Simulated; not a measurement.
Below is a relaxed structure of SnTe2. The cell was found from a structure generator's guess, not taken from experiment.

Theory: DFT PBE+D3(BJ), scalar-relativistic, plane waves, PAW. Cutoff 420 eV, Γ-centred mesh, Gaussian smearing, no spin polarisation.

```
Sn Te
1.0
     4.19109    0.00000    0.00000
    -2.09555    3.62959    0.00000
     0.00000    0.00000   12.01588
Sn Te
2 4
Cartesian
  0.0000 2.4197 1.4444
  2.0955 1.2099 7.4524
  2.0955 1.2099 11.7073
  0.0000 0.0000 3.2594
  0.0000 2.4197 5.6994
  0.0000 0.0000 9.2674
```

Formation energies are uncorrected and refer to the elements' standard structures at the same level. The references include grey tin.

**Question.** Find its symmetry and describe it.

**Answer.** P6_3mc (No. 186). Conventional cell: a = 4.191 Å, c = 12.016 Å. Sn is surrounded by 6 Te at 2.99–3.02 Å; around Te on its first site lie 3 Sn at 2.99 Å and 3 Te at 3.44 Å; Te on its second site is surrounded by 3 Sn at 3.02 Å and 3 Te at 3.44 Å.

**Question.** How far does it lie from the elements in energy?

**Answer.** −0.14 eV/atom. It lies below the elements, which doesn't yet make it stable against other compounds or structures.

**Question.** Is it a metal?

**Answer.** Yes, bands cross the Fermi level on the 12×12×4 mesh.

The last run used a 12×12×4 mesh (in the run's order of axes) for its 6-atom cell and Gaussian smearing of 0.10 eV. Spin–orbit coupling, which can matter for Te, is left out. Symmetry constrained the relaxation, so the result can be a saddle point.

Wall times with 6 atoms in the input, where recorded: PBE+D3(BJ) single point, 8.4 s; PBE+D3(BJ) cell relaxation (2 runs), 2.7 to 6.7 min each. They ran on one thread of Arm Neoverse V2. Launch command: `dft run input.yaml --threads 1 --pin off --max-ram 2560MiB --backend cpu --events-out ev --progress --plain --runs-dir out`. The times give a sense of scale, and aren't a controlled comparison. The hosts were shared, so the times are rough. The program was a development build.
